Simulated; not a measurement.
Input

```yaml
crystal:
  lattice:
    - [1.6423626298, 0.0, 0.0]
    - [-0.8211813149, 1.4223277597, 0.0]
    - [0.0, 0.0, 6.5824519917]
  atoms:
    - { symbol: C, position: [0.3333333333, 0.6666666667, 0.25] }
    - { symbol: C, position: [0.6666666667, 0.3333333333, 0.75] }
hamiltonian:
  xc: r2scan
  pseudopotentials:
    kind: paw
    paw:
      C: "pseudopotentials/C.paw"
basis:
  ecutwfc: 500
  fft_grid_basis: typed
kpoints:
  mp_grid: { grid: [23, 23, 5], shift: [0, 0, 0] }
magnetization:
  spin_polarized: false
scf:
  occupations: { method: fermi_dirac, width: 0.1 }
  lower_state_search: "off"
output:
  stress: true
  write_density: true
  write_potential: true
  elf: true
  volumetric_format: npy
```

Terminal output

```
Engine: dft, x86_64-unknown-linux-gnu
Pseudopotentials: kind: paw
Pseudopotential: C, paw, valence charge 4, recommended cutoff 500 eV (meta_gga) 
Functional definition: r2SCAN
  parameter k0 = 0.174
  parameter k1 = 0.065
  parameter a1 = 4.9479
  exchange = r2scan_x(k0 = k0, k1 = k1, a1 = a1)
  correlation = r2scan_c
Crystal: 2 atoms, lattice volume = 15.376 Å³
Basis set: ecut = 500 eV, 355 PW (Γ), exchange–correlation on 48×48×200 points (64 copies of the dense FFT grid, shifted against one another)
Bands: 8, of which v1, the nominal top of the filled ones, is band 4 counted from 1 (3 counted from 0)
Symmetry: 24 space group operations
Space group: P63/mmc (ITA 194), of the structure as read, at distance tolerance 2.5e-5 Å
k-points: 168 of 2645
Non-local potential: C, projectors of the file, l = 0: 2, l = 1: 2, l = 2: 1
PAW form: soft (Blöchl's): semilocal exchange-correlation on the pseudo side does not see the compensation charge
PAW frozen core: C, regenerated for the run's functional (the file was generated under x = pbe(κ = 0.804, μ = 0.2195149727645171), c = pbe(β = 0.06672455060314922))
PAW one-centre angular grid: C, 302 points (default); XC on 239 of its mesh's 2573 points in the sphere
Initial density: superposition of atomic densities (neutral atoms: chi_scale 0, normalization atom), corrected by the library's trained network
Initial wavefunctions: pseudopotential atomic-orbital guess
Functional: x = r2scan, c = r2scan; τ floored in thin density (d = 2e-4 eV/Å³)
SCF iter   1: F=-494.850014 eV  HF=-494.843041 eV  |F-HF|=6.97e-3  |Δ(HF+E_count)|=         —  Δρ=1.96e-2  dr2=3.75e-2  dr2_τ=1.93e-1  ethr=1.77e-3  ⟨swp⟩=5.3  Hψ=9415  notcnv=0
SCF iter   2: F=-494.854252 eV  HF=-494.857180 eV  |F-HF|=2.93e-3  |Δ(HF+E_count)|=   1.41e-2  Δρ=1.22e-2  dr2=1.44e-2  dr2_τ=2.52e-4  ethr=4.69e-4  ⟨swp⟩=2.0  Hψ=3326  notcnv=0
SCF iter   3: F=-494.856568 eV  HF=-494.856542 eV  |F-HF|=2.58e-5  |Δ(HF+E_count)|=   6.38e-4  Δρ=1.81e-3  dr2=1.71e-4  dr2_τ=2.20e-5  ethr=1.79e-4  ⟨swp⟩=2.2  Hψ=2292  notcnv=0
SCF iter   4: F=-494.856588 eV  HF=-494.856569 eV  |F-HF|=1.81e-5  |Δ(HF+E_count)|=   2.71e-5  Δρ=9.30e-4  dr2=4.30e-5  dr2_τ=4.21e-6  ethr=2.14e-6  ⟨swp⟩=1.9  Hψ=1713  notcnv=0
SCF iter   5: F=-494.856594 eV  HF=-494.856594 eV  |F-HF|=3.01e-8  |Δ(HF+E_count)|=   2.46e-5  Δρ=1.94e-4  dr2=2.20e-6  dr2_τ=1.58e-7  ethr=5.37e-7  ⟨swp⟩=2.2  Hψ=1993  notcnv=0
SCF iter   6: F=-494.856594 eV  HF=-494.856594 eV  |F-HF|=1.10e-9  |Δ(HF+E_count)|=   6.97e-8  Δρ=2.91e-5  dr2=4.82e-8  dr2_τ=2.72e-9  ethr=1.25e-9  ⟨swp⟩=6.3  Hψ=7216  notcnv=0
SCF 1 converged in 6 iterations: F = -494.856594 eV  dr2 = 4.82e-8
SCF converged after 6 iterations
Free energy (F): -494.856594 eV
Harris-Foulkes:  -494.856594 eV  (|F-HF|=1.10e-9)
Internal energy: -494.844058 eV  (E = F + TS)
E sigma→0 (E₀):  -494.850326 eV
Entropy (-TS):   -0.012537 eV (-6.268 meV/atom)
Fermi energy:    10.042765 eV
--- Per-component energies (eV) ---
  E_band       = -5.379291
  E_kinetic    = 178.540678
  E_local      = -260.501655  (includes V_loc(G=0)·N_el)
  E_nonlocal   = 53.306637
  E_hartree    = 78.918377
  E_xc         = -93.837689
  E_vxc        = -130.894101  (∫ρ·V_xc dr)
  E_paw        = -200.081941  (= ΣΔE_a)
  E_vpaw       = -11.297711  (= ΣTr[D̂ρ^β])
  E_aug_tail   = 0.000007  (compensation charges beyond the density's cutoff)
  E_vtau       = 7.630450  (kinetic-family band-sum trace: ∫τ·v_τ [+ j·A + Jᵃ·Aᵃ] dr)
  E_ewald      = -251.138924
  E_core_change = -0.049547  (= ΣΔE_core)
  E_smearing   = -0.012537  (= −TS)
  E_closure    = 0.000000  (closes the sum)
  Σ components = -494.856594   (vs F -494.856594, Δ=0.00e0)
--- Stress (GPa, compression-positive) ---
       37.913803       0.000000       0.000000
        0.000000      37.913803       0.000000
        0.000000       0.000000       0.088903
  P = ⅓ Tr σ = 25.3055 GPa (253.055 kbar)
--- Band table (eV; the first three rows and the last of 168) ---
  k-point 0: bands = ["-14.6488", "-14.3742", "-1.4667", "0.5671", "12.9642", "20.6723", "27.3206", "29.9659"]
  k-point 1: bands = ["-14.6238", "-14.4018", "-1.3019", "0.3322", "13.5091", "19.3849", "28.9094", "29.9662"]
  k-point 2: bands = ["-14.5572", "-14.4725", "-0.8481", "-0.2306", "14.9932", "17.0974", "29.9671", "29.9671"]
  k-point 167: bands = ["1.8089", "1.8215", "3.7257", "3.7284", "11.4821", "11.4823", "15.1384", "15.1834"]
```

Command:

```sh
dft run input.yaml --threads 1 --pin off --max-ram 3584MiB --backend cpu --events-out ev --progress --plain --runs-dir out
```

On 1 thread of Intel(R) Xeon(R) Platinum 8259CL CPU @ 2.50GHz (Skylake/Cascade Lake) (shared host) this took about 5.4 s of wall time and 5.3 s of CPU time.
